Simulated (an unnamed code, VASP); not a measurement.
Given: the input of a run of the unnamed code on SnS.

File input.yaml:

```yaml
crystal:
  lattice:
    - [2.28523, -2.75952, 0.0]
    - [2.28523, 2.75952, 0.0]
    - [0.0, 0.0, 3.61376]
  atoms:
    - { symbol: Sn, position: [0.0, 0.0, 0.0] }
    - { symbol: S, position: [0.5, 0.5, 0.5] }
hamiltonian:
  xc: rpbe
  pseudopotentials: { kind: paw }
kpoints:
  mp_grid: { grid: [8, 8, 7] }
scf:
  occupations: { method: fermi_dirac, width: 0.05 }
output:
  forces: true
  stress: true
  eigenvalues: true
relax:
  f_tol: 0.01
  max_steps: 40
  cell: { stress_tol: 0.05 }
```

Potentials or basis: unnamed-code PAW.

Run with:

```console
$ dft run input.yaml --threads 2 --pin off --max-ram 5632MiB --backend cpu --events-out ev --progress --plain --runs-dir out
```

Question: Translate it to VASP 6.6.1. Potentials there: VASP PAW PBE potentials, release 64 (Sn_d, S).

Answer: As run (the cutoff follows the program's own potentials):

File INCAR:

```
ALGO = Normal
EDIFF = 1E-7
EDIFFG = -0.01
ENCUT = 600
GGA = RP
IBRION = 2
ISIF = 3
ISMEAR = -1
LASPH = T
LCHARG = F
LREAL = F
LWAVE = F
NELM = 60
NSW = 40
PREC = Accurate
SIGMA = 0.05
```

KPOINTS

```
k-points
0
Gamma
  8 8 7
```

Contents of POSCAR:

```
SnS
1.0
    2.2852300000     -2.7595200000      0.0000000000
    2.2852300000      2.7595200000      0.0000000000
    0.0000000000      0.0000000000      3.6137600000
Sn S
1 1
Direct
    0.0000000000      0.0000000000      0.0000000000
    0.5000000000      0.5000000000      0.5000000000
```

Potentials or basis: VASP PAW PBE potentials, release 64 (Sn_d, S).

Command:

```console
$ cat potpaw_PBE.64/Sn_d/POTCAR potpaw_PBE.64/S/POTCAR > POTCAR
$ mpirun -np 1 vasp_std > vasp.out
```

Both were run:

|  | VASP | unnamed code | unnamed code less VASP |
| --- | --- | --- | --- |
| gap on the k mesh at the Fermi level, each at its own relaxed structure (eV) | none | none | - |
| relaxed volume (Å³/atom) | 24.86 | 24.98 | +0.125 |
| relaxed cell length with the largest relative difference (Å) | 3.733 | 3.745 | +0.0115 |
| energy change over the relaxation (meV/atom) | -11 | -12 | -1.0 |

A gap of «none» marks a metal or a gap that the smearing closes.

Caveats: the PAW data sets were made with another functional, which shifts forces and pressure a little (VASP); the plane-wave basis is chosen anew once the cell has moved, so the energies of steps on either side of that aren't comparable (unnamed code); the PAW data sets come from PBE, with cores solved anew for the run's functional, which leaves a small shift of forces and pressure (unnamed code).

Cost of the runs:

- unnamed code: 17 s of wall time on 2 threads of an Arm Neoverse V2, started by `dft run input.yaml --threads 2 --pin off --max-ram 5632MiB --backend cpu --events-out ev --progress --plain --runs-dir out`.

Each run was timed once on a shared host, so it is rough. The unnamed code's time covers its whole relaxation, of 12 steps. The unnamed code was a development build.
